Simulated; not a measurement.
Crystal: PdAu.

```
CELL_PARAMETERS angstrom
0.00000 2.68140 2.68140
2.68140 0.00000 2.68140
2.68140 2.68140 0.00000
ATOMIC_POSITIONS crystal
Pd 0.00000 0.00000 0.00000
Au 0.50000 0.50000 0.50000
```

The cell was built by a generator and needn't be a form met in nature.

```yaml
Program: an electronic-structure code
Task: relaxation of cell and atoms
Functional: B3LYP
Potentials_or_basis: built-in PAW
Cutoff: "420 eV (not typed: the program's choice for these potentials)"
k_mesh: 5 × 5 × 5
Occupations: fermi-dirac, width 0.05 eV
Spin: no spin polarisation
```

At the start: volume 19.28 Å³/atom.

Question: Where does the relaxation end?

Answer: It ends after 5 steps and the volume is 20.03 Å³/atom (+3.9 %); space group Fm-3m (No. 225, to 0.05 Å).

Step by step:
| step | energy change (eV) | largest force (eV/Å) | volume (Å³) |
| --- | --- | --- | --- |
| 1 | 0.0000 | 0.0000 | 38.56 |
| 2 | -0.0083 | 0.0000 | 41.15 |
| 3 | -0.0176 | 0.0000 | 40.16 |
| 4 | -0.0177 | 0.0000 | 40.06 |
| 5 | -0.0188 | 0.0000 | 40.06 |

Final structure:
```cif
data_structure
_symmetry_space_group_name_H-M 'P 1'
_symmetry_Int_Tables_number 1
_cell_length_a 3.8406
_cell_length_b 3.8406
_cell_length_c 3.8406
_cell_angle_alpha 60.000
_cell_angle_beta 60.000
_cell_angle_gamma 60.000
_cell_volume 40.06
loop_
_atom_site_label
_atom_site_type_symbol
_atom_site_fract_x
_atom_site_fract_y
_atom_site_fract_z
_atom_site_occupancy
Pd1 Pd 0.00000 0.00000 0.00000 1
Au1 Au 0.50000 0.50000 0.50000 1
```

Caveat: the k mesh is coarse (spacing up to 0.41 Å⁻¹), so the values aren't converged, least of all with exact exchange; the plane-wave basis is chosen anew once the cell has moved, so the energies of steps on either side of that aren't comparable; the PAW data sets come from PBE, with cores solved anew for the run's functional, which leaves a small shift of forces and pressure.

Run time: the B3LYP cell relaxation behind this (2 atoms in its input) took 57 s on one NVIDIA H100 GPU, with 2 threads of AMD EPYC 7R13 (Zen 3). The host was shared, and the program was a development build.
